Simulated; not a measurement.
**WC: a short molecular-dynamics run**

A trajectory of WC, a randomly packed cell with 4 atoms that was not relaxed first: 30 steps of 1 fs at constant energy, with velocities drawn for 900 K.

Program: an electronic-structure code. Level of theory: DFT PBE, plane waves, PAW, scalar-relativistic, no spin polarisation. These are calculated values, not measurements.

## Step 1: Starting point

The cell holds 4 atoms (C2W2): a = 3.627 Å, b = 3.419 Å, c = 3.945 Å, α = 110.88°, β = 73.00°, γ = 84.10°.

Structure file:

```xyz
4
Lattice="3.5059 0.6320 0.6819 -0.1205 3.3590 -0.6256 0.5714 -0.6951 3.8415" Properties=species:S:1:pos:R:3 pbc="T T T"
W     1.2544    0.0635    1.1083
W     3.7568    1.2465    4.1309
C     2.7496    0.6666    2.4063
C     0.6056    1.9451    1.8706
```

## Step 2: The run

The input, input.yaml:

```yaml
crystal:
  lattice:
    - [3.505907, 0.631988, 0.681877]
    - [-0.120459, 3.359047, -0.625628]
    - [0.571372, -0.695086, 3.84149]
  atoms:
    - { symbol: W, position: [0.320091, 0.006839, 0.2328] }
    - { symbol: W, position: [0.926234, 0.398758, 0.975862] }
    - { symbol: C, position: [0.703933, 0.175702, 0.530063] }
    - { symbol: C, position: [0.101639, 0.679886, 0.579633] }
kpoints:
  mp_grid: { grid: [4, 5, 4] }
magnetization:
  spin_polarized: false
scf:
  occupations: { method: cold, width: 0.15 }
hamiltonian:
  pseudopotentials: { kind: paw }
  xc: pbe
basis:
  ecutwfc: 420
md:
  timestep: 1.0
  n_steps: 30
  ensemble: nve
  temperature: 900.0
  initial_velocities: maxwell_boltzmann
  seed: 433890
```

On the command line:

```
> dft run input.yaml --threads 2 --pin off --max-ram 2560MiB --backend cpu --events-out ev --progress --plain --runs-dir out
```

Output, shortened:

```text
Warning: md: disabling space-group detection — thermal motion breaks the input geometry's symmetry, so no spatial operation reduces the k-mesh or symmetrises the density; time reversal is kept, so that k and −k are solved as one point where they differ and the mesh holds both, and exact [...]
Warning: RAYON_NUM_THREADS=2 ignored (pool sized by the plan → 2); use --threads N
[...]
Pseudopotentials: kind: paw
Pseudopotential: W, paw, valence charge 14, recommended cutoff 420 eV (normal), W.paw
Pseudopotential: C, paw, valence charge 4, recommended cutoff 420 eV (normal), C.paw
Functional definition: PBE
[...]
Crystal: 4 atoms, lattice volume = 42.530 Å³
Basis set: ecut = 420 eV, 823 PW (Γ), exchange–correlation on 50×48×54 points (8 copies of the dense FFT grid, shifted against one another)
Bands: 22, of which v1, the nominal top of the filled ones, is band 18 counted from 1 (17 counted from 0)
Symmetry: 1 space group operations
k-points: 42 of 80 (time reversal used)
[...]
SCF iter   1: F=—  HF=-21265.593603 eV  |F-HF|=—  |Δ(HF+E_count)|=         —  Δρ=1.13e-2  dr2=2.29e-2  ethr=1.77e-3  ⟨swp⟩=5.0  Hψ=4205  notcnv=0
[...]
md step     0: t =     0.00 fs  T =   900.0 K  F+E_penalty+E_count = -21265.59524765 eV  E_kin = 0.349002 eV  conserved = -21265.24624565 eV  (8 SCF iters)
[...]
md step     7: t =     7.00 fs  T =   587.5 K  F+E_penalty+E_count = -21265.47376510 eV  E_kin = 0.227823 eV  conserved = -21265.24594227 eV  (3 SCF iters)
[...]
md step    14: t =    14.00 fs  T =   922.5 K  F+E_penalty+E_count = -21265.60447373 eV  E_kin = 0.357738 eV  conserved = -21265.24673537 eV  (3 SCF iters)
[...]
md step    21: t =    21.00 fs  T =   742.2 K  F+E_penalty+E_count = -21265.53424893 eV  E_kin = 0.287829 eV  conserved = -21265.24641972 eV  (3 SCF iters)
[...]
md step    28: t =    28.00 fs  T =   499.3 K  F+E_penalty+E_count = -21265.43957035 eV  E_kin = 0.193631 eV  conserved = -21265.24593939 eV  (3 SCF iters)
md step    29: t =    29.00 fs  T =   528.1 K  F+E_penalty+E_count = -21265.45079952 eV  E_kin = 0.204801 eV  conserved = -21265.24599822 eV  (3 SCF iters)
[...]
md step    30: t =    30.00 fs  T =   572.2 K  F+E_penalty+E_count = -21265.46795583 eV  E_kin = 0.221871 eV  conserved = -21265.24608449 eV  (7 SCF iters)
SCF converged after 7 iterations
Stability not checked: this state was not tested for a lower state beside it, because cold or Methfessel-Paxton smearing, or corrected tetrahedra, fill the levels in a way that the test cannot read (fill_not_monotonic; see scf.lower_state_search)
Free energy (F): -21265.467956 eV
[...]
E sigma→0 (E₀):  -21265.469297 eV
Entropy (-TS):   0.004025 eV (1.006 meV/atom)
Fermi energy:    20.434429 eV
Step filling:    the computed levels leave a gap of 0.0304 eV = 0.2 smearing widths at the electron count; against every level under it full and every level over it empty, smearing changes F+E_penalty+E_count by +0.214 meV and its σ→0 estimate by -1.127 meV
[...]
--- Forces (eV/Å), atoms counted from 1 ---
  atom   1  W     -2.46936404     0.33774022     0.33110226
  atom   2  W      0.42127784     1.11967469    -2.67070391
  atom   3  C      1.68861681    -0.03638227     1.47127916
  atom   4  C      0.35947818    -1.42101947     0.86830216
[...]
--- MD trajectory: 30 steps, t = 0.0 → 30.0 fs ---
  final state: T = 572.2 K   F+E_penalty+E_count = -21265.46795583 eV   E_kin = 0.221871 eV
  conserved energy: peak-to-peak 9.939e-4 eV (2.485e-4 eV/atom) over 30.0 fs
```

Run time: 35 s. Hardware: 2 threads of an Arm CPU, shared host; peak memory 0.36 GiB.

## Step 3: The trajectory

One step in 2; energies are changes from step 0; msd is the mean square displacement from the start, the centre of mass held:

```csv
time (fs),T (K),potential energy change (meV/atom),total energy change (meV/atom),msd C (Å²),msd W (Å²)
0.0,900,0.0,0.00,0.000,0.000
2.0,716,17.9,0.08,0.001,0.000
4.0,600,29.2,0.11,0.002,0.000
6.0,571,32.0,0.10,0.004,0.000
8.0,621,27.1,0.05,0.006,0.000
10.0,723,17.1,-0.01,0.009,0.001
12.0,837,6.0,-0.07,0.012,0.001
14.0,923,-2.3,-0.12,0.017,0.001
16.0,949,-4.9,-0.14,0.024,0.001
18.0,906,-0.7,-0.12,0.032,0.002
20.0,805,9.1,-0.07,0.041,0.002
22.0,677,21.6,-0.01,0.051,0.002
24.0,562,32.8,0.05,0.061,0.003
26.0,495,39.3,0.08,0.070,0.003
28.0,499,38.9,0.08,0.078,0.003
30.0,572,31.8,0.04,0.085,0.003
```

time (fs), T (K) and a bar:
```
      0.0        900 ###########################
      1.0        802 ####################
      3.0        648 ##########
      4.0        600 #######
      5.0        574 ######
      7.0        588 ######
      8.0        621 #########
      9.0        668 ############
     10.0        723 ###############
     12.0        837 #######################
     13.0        886 ##########################
     14.0        923 ############################
     16.0        949 ##############################
     17.0        936 #############################
     18.0        906 ###########################
     20.0        805 #####################
     21.0        742 #################
     22.0        677 ############
     23.0        615 ########
     25.0        521 ##
     26.0        495 
     27.0        488 
     29.0        528 ###
     30.0        572 #####
```

## Step 4: Frames from the trajectory

Extended XYZ, with forces in eV/Å:

```xyz
4
Lattice="3.506 0.632 0.682 -0.120 3.359 -0.626 0.571 -0.695 3.841" Properties=species:S:1:pos:R:3:forces:R:3 pbc="T T T" time_fs=4.0 T=600 dE=0.1169
W     1.260    0.061    1.101    1.624   -0.162    1.806
W     3.750    1.247    4.139    0.012   -0.602   -0.262
C     2.767    0.723    2.398   -1.868   -1.079   -1.605
C     0.608    1.923    1.878    0.232    1.842    0.061
4
Lattice="3.506 0.632 0.682 -0.120 3.359 -0.626 0.571 -0.695 3.841" Properties=species:S:1:pos:R:3:forces:R:3 pbc="T T T" time_fs=8.0 T=621 dE=0.1082
W     1.267    0.059    1.094    1.162   -0.225    1.883
W     3.743    1.246    4.146    0.066   -0.673   -0.535
C     2.760    0.765    2.370   -1.493   -0.949   -1.376
C     0.614    1.923    1.885    0.265    1.848    0.028
4
Lattice="3.506 0.632 0.682 -0.120 3.359 -0.626 0.571 -0.695 3.841" Properties=species:S:1:pos:R:3:forces:R:3 pbc="T T T" time_fs=11.0 T=781 dE=0.0458
W     1.272    0.057    1.091    0.526   -0.166    1.787
W     3.738    1.246    4.152    0.066   -0.627   -0.916
C     2.743    0.788    2.337   -0.872   -0.807   -0.929
C     0.620    1.939    1.892    0.279    1.599    0.058
4
Lattice="3.506 0.632 0.682 -0.120 3.359 -0.626 0.571 -0.695 3.841" Properties=species:S:1:pos:R:3:forces:R:3 pbc="T T T" time_fs=15.0 T=944 dE=-0.0178
W     1.280    0.054    1.087   -0.579   -0.052    1.475
W     3.732    1.244    4.158    0.063   -0.371   -1.549
C     2.710    0.811    2.283    0.233   -0.543   -0.110
C     0.632    1.978    1.901    0.284    0.966    0.184
4
Lattice="3.506 0.632 0.682 -0.120 3.359 -0.626 0.571 -0.695 3.841" Properties=species:S:1:pos:R:3:forces:R:3 pbc="T T T" time_fs=19.0 T=861 dE=0.0146
W     1.288    0.051    1.085   -1.693    0.021    0.927
W     3.725    1.243    4.163    0.108    0.042   -2.091
C     2.681    0.827    2.228    1.341   -0.201    0.769
C     0.648    2.029    1.912    0.244    0.138    0.396
4
Lattice="3.506 0.632 0.682 -0.120 3.359 -0.626 0.571 -0.695 3.841" Properties=species:S:1:pos:R:3:forces:R:3 pbc="T T T" time_fs=22.0 T=677 dE=0.0863
W     1.292    0.049    1.083   -2.336    0.064    0.511
W     3.720    1.242    4.166    0.186    0.387   -2.370
C     2.670    0.837    2.193    1.945    0.029    1.297
C     0.661    2.069    1.924    0.205   -0.481    0.562
4
Lattice="3.506 0.632 0.682 -0.120 3.359 -0.626 0.571 -0.695 3.841" Properties=species:S:1:pos:R:3:forces:R:3 pbc="T T T" time_fs=26.0 T=495 dE=0.1572
W     1.297    0.046    1.082   -2.725    0.173    0.230
W     3.714    1.240    4.168    0.319    0.816   -2.610
C     2.677    0.850    2.160    2.189    0.143    1.625
C     0.682    2.116    1.946    0.217   -1.132    0.755
4
Lattice="3.506 0.632 0.682 -0.120 3.359 -0.626 0.571 -0.695 3.841" Properties=species:S:1:pos:R:3:forces:R:3 pbc="T T T" time_fs=30.0 T=572 dE=0.1273
W     1.299    0.044    1.081   -2.469    0.338    0.331
W     3.708    1.240    4.168    0.421    1.120   -2.671
C     2.711    0.865    2.148    1.689   -0.036    1.471
C     0.705    2.149    1.978    0.359   -1.421    0.868
```

## Step 5: What came out

| quantity | value |
| --- | --- |
| length | 30 steps of 1 fs |
| temperature, first and last step | 900 and 572 K |
| temperature, second half | mean 694 K, from 488 to 949 K |
| potential energy, second half | +20 meV/atom from the start |
| largest change of the total energy | 0.14 meV/atom |
| mean square displacement, second half | C 0.053, W 0.002 Å² |

In words: The temperature starts at 900 K and averages 694 K in the second half, where it ranges from 488 to 949 K. The total energy strays from its start by at most 0.14 meV/atom, 0.2 % of the mean kinetic energy, so a step of 1 fs is short enough over this time. Over the second half C atoms stand 0.2 Å (root mean square) from where they began, and the farthest move is 0.3 Å. A run of 30 fs with 4 atoms shows the motion but fixes no equilibrium value. The k-mesh is coarse.
